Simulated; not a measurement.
Geometry optimisation: input, command and trajectory.

```yaml
crystal:
  lattice:
    - [3.2536496157, 0.0, 0.0]
    - [-1.6268248079, 2.8177432222, 0.0]
    - [0.0, 0.0, 12.6553627828]
  atoms:
    - { symbol: V, position: [0.3333333333, 0.6666666667, 0.25], spin: 0.61 }
    - { symbol: V, position: [0.6666666667, 0.3333333333, 0.75], spin: 0.61 }
    - { symbol: Se, position: [0.3333333333, 0.6666666667, 0.6275] }
    - { symbol: Se, position: [0.6666666667, 0.3333333333, 0.1275] }
    - { symbol: Se, position: [0.3333333333, 0.6666666667, 0.8725] }
    - { symbol: Se, position: [0.6666666667, 0.3333333333, 0.3725] }
basis:
  ecutwfc: 420
kpoints:
  mp_grid: { grid: [6, 6, 2] }
hamiltonian:
  xc: pbe
scf:
  occupations: { method: gaussian, width: 0.1 }
  lower_state_search: "off"
output:
  forces: true
  stress: true
  eigenvalues: true
  populations: true
magnetization:
  spin_polarized: true
relax:
  adjacent_minimum: "off"
  f_tol: 0.04
  max_steps: 70
  cell: { stress_tol: 0.4 }
```

```bash
dft run input.yaml --threads 1 --pin off --max-ram 2560MiB --backend cpu --events-out ev --progress --plain --runs-dir out
```

These are results of an electronic-structure code, DFT PBE, scalar-relativistic, plane waves, PAW, not measurements.

Of 6 frames 6 are shown, positions in Å and forces in eV/Å; the SCF threshold varies from step to step. Steps run on the plane waves of an earlier cell, with a Pulay correction in the pressure. The basis is chosen afresh for the last frame, the zero of the energies, and at times for earlier ones too; energy and pressure step there, also at an unchanged geometry.

```xyz
6
Lattice="3.2536 0.0000 0.0000 -1.6268 2.8177 0.0000 0.0000 0.0000 12.6554" Properties=species:S:1:pos:R:3:forces:R:3 pbc="T T T" step=1 free_energy_over_end_meV_per_atom=46.76 pressure_GPa=7.96
V     0.0000    1.8785    3.1638    0.0000    0.0000    0.0000
V     1.6268    0.9392    9.4915    0.0000    0.0000    0.0000
Se    0.0000    1.8785    7.9412    0.0000    0.0000   -0.8642
Se    1.6268    0.9392    1.6136    0.0000    0.0000   -0.8642
Se    0.0000    1.8785   11.0418    0.0000    0.0000    0.8642
Se    1.6268    0.9392    4.7141    0.0000    0.0000    0.8642
6
Lattice="3.3656 0.0000 0.0000 -1.6828 2.9147 0.0000 0.0000 0.0000 13.2699" Properties=species:S:1:pos:R:3:forces:R:3 pbc="T T T" step=2 free_energy_over_end_meV_per_atom=5.46 pressure_GPa=0.80
V     0.0000    1.9432    3.3175    0.0000    0.0000    0.0000
V     1.6828    0.9716    9.9524    0.0000    0.0000    0.0000
Se    0.0000    1.9432    8.3875    0.0000    0.0000   -0.3192
Se    1.6828    0.9716    1.7526    0.0000    0.0000   -0.3192
Se    0.0000    1.9432   11.5173    0.0000    0.0000    0.3192
Se    1.6828    0.9716    4.8824    0.0000    0.0000    0.3192
6
Lattice="3.3382 0.0000 0.0000 -1.6691 2.8910 0.0000 0.0000 0.0000 13.4923" Properties=species:S:1:pos:R:3:forces:R:3 pbc="T T T" step=3 free_energy_over_end_meV_per_atom=2.48 pressure_GPa=-0.39
V     0.0000    1.9273    3.3731    0.0000    0.0000    0.0000
V     1.6691    0.9637   10.1192    0.0000    0.0000    0.0000
Se    0.0000    1.9273    8.5101    0.0000    0.0000    0.1972
Se    1.6691    0.9637    1.7639    0.0000    0.0000    0.1972
Se    0.0000    1.9273   11.7284    0.0000    0.0000   -0.1972
Se    1.6691    0.9637    4.9823    0.0000    0.0000   -0.1972
6
Lattice="3.3450 0.0000 0.0000 -1.6725 2.8968 0.0000 0.0000 0.0000 13.5856" Properties=species:S:1:pos:R:3:forces:R:3 pbc="T T T" step=4 free_energy_over_end_meV_per_atom=1.19 pressure_GPa=0.02
V     0.0000    1.9312    3.3964    0.0000    0.0000    0.0000
V     1.6725    0.9656   10.1892    0.0000    0.0000    0.0000
Se    0.0000    1.9312    8.5943    0.0000    0.0000    0.0182
Se    1.6725    0.9656    1.8015    0.0000    0.0000    0.0182
Se    0.0000    1.9312   11.7842    0.0000    0.0000   -0.0182
Se    1.6725    0.9656    4.9913    0.0000    0.0000   -0.0182
6
Lattice="3.3451 0.0000 0.0000 -1.6725 2.8969 0.0000 0.0000 0.0000 13.6998" Properties=species:S:1:pos:R:3:forces:R:3 pbc="T T T" step=5 free_energy_over_end_meV_per_atom=1.03 pressure_GPa=0.08
V     0.0000    1.9313    3.4250    0.0000    0.0000    0.0000
V     1.6725    0.9656   10.2749    0.0000    0.0000    0.0000
Se    0.0000    1.9313    8.6818    0.0000    0.0000   -0.0144
Se    1.6725    0.9656    1.8319    0.0000    0.0000   -0.0144
Se    0.0000    1.9313   11.8680    0.0000    0.0000    0.0144
Se    1.6725    0.9656    5.0180    0.0000    0.0000    0.0144
6
Lattice="3.3451 0.0000 0.0000 -1.6725 2.8969 0.0000 0.0000 0.0000 13.6998" Properties=species:S:1:pos:R:3:forces:R:3 pbc="T T T" step=6 free_energy_over_end_meV_per_atom=0.00 pressure_GPa=0.16
V     0.0000    1.9313    3.4250    0.0000    0.0000    0.0000
V     1.6725    0.9656   10.2749    0.0000    0.0000    0.0000
Se    0.0000    1.9313    8.6818    0.0000    0.0000   -0.0128
Se    1.6725    0.9656    1.8319    0.0000    0.0000   -0.0128
Se    0.0000    1.9313   11.8680    0.0000    0.0000    0.0128
Se    1.6725    0.9656    5.0180    0.0000    0.0000    0.0128
```

The start puts this composition into another compound's structure type, which needn't suit it. At the end the space group is P6_3/mmc (tolerance 0.05 Å).

The run took 91 s on 1 thread of Arm Neoverse V1, with other jobs on the host, peak memory 0.51 GiB.

The k mesh is coarse. Moments started parallel, and an antiferromagnetic order may lie lower. The cell holds layers, and where no dispersion correction was added their binding is poorly described.